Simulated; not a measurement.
**Ionic part of the dielectric constant of ZrTi$_{2}$O$_{6}$, mode by mode**

Method: DFT PBE, scalar-relativistic, plane waves, PAW. Cutoff 420 eV, 6×6×4 k-points (Γ-centred), fixed occupations. No spin polarisation. Phonons by linear response, acoustic sum rule imposed.

Space group C2 (No. 5), monoclinic, a = 10.401 Å, b = 5.814 Å, c = 6.490 Å, β = 90.1°. Around Zr lie 4 O at 1.97 Å; Ti has 4 O at 1.82 Å; O on its first site is surrounded by 2 Ti at 1.82 Å; around O on its second site lie 1 Ti at 1.82 Å and 1 Zr at 1.97 Å; O on its third site has 1 Ti at 1.82 Å and 1 Zr at 1.97 Å.

It was reached by relaxing an invented guess, and it needn't be the stable form of this composition. Modes under 40 cm⁻¹ are poorly fixed.

The primitive cell has V = 196.23 Å³ and ε∞,yy = 3.299. Each polar mode adds Δε = (4.92064×10⁷/V)·S/ν² along y, with S its oscillator strength in e²/amu, ν in cm⁻¹ and V in Å³.

**Question.** From these modes, find each Δε and ε0,yy.
```csv
ν (cm⁻¹),S_yy (e²/amu)
20.67,0.00022
174.50,0.00359
261.85,0.03844
443.95,0.00064
448.46,0.2709
632.57,5.157
648.68,0.4248
```

**Answer.**
```
ν (cm⁻¹)    Δε
   20.67  0.13
  174.50  0.03
  261.85  0.14
  443.95  0.00
  448.46  0.34
  632.57  3.23
  648.68  0.25
```

The sum is 4.12, so ε0,yy = 7.42; the run's tensor has 7.42.

The modes are given without the long-range field that lifts LO modes in polar crystals.

Cost: a run of the PBE phonon calculation behind this took 7.4 min of wall time on 4 threads of Intel Xeon Platinum 8488C (Sapphire Rapids), with a peak memory of 3 GiB. Launch command: `dft run input.yaml --threads 4 --pin off --max-ram 8192MiB --backend cpu --events-out ev --progress --plain --runs-dir out`. The host was shared, so the time is rough. The program was a development build.
